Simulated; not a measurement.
**Relaxing manganese (simple cubic)**

Theory: DFT, BLYP, plane waves (420 eV) with PAW, scalar-relativistic. The PAW files were generated under PBE, with cores re-solved for the functional.

k-point mesh 12×12×12, Fermi-Dirac smearing 0.05 eV, starting moments 3.00, -3.00 μB. Cell and atoms relax.

Starting structure:

```yaml
crystal:
  lattice:
    - [0.00000, 2.33246, 2.33246]
    - [2.33246, 0.00000, 2.33246]
    - [2.33246, 2.33246, 0.00000]
  atoms:
    - { symbol: Mn, position: [0.00000, 0.00000, 0.00000] }
    - { symbol: Mn, position: [0.50000, 0.50000, 0.50000] }
```

What cell does the relaxation end in?

Pm-3m (spin ignored) with a = 2.410 Å; 13.99 Å³ per atom against 12.69 at the start (10.2 %).

How much energy does the relaxation gain?

41.3 meV per atom.

Which magnetic state does it end in?

antiferromagnetic, largest moment 2.28 μB in the atomic sphere; moments 2.28, -2.28 μB.

Timing: the BLYP relaxation behind this (2 atoms in its input) took 13 s (wall time) on 2 threads (processor not recorded). The program was a development build.
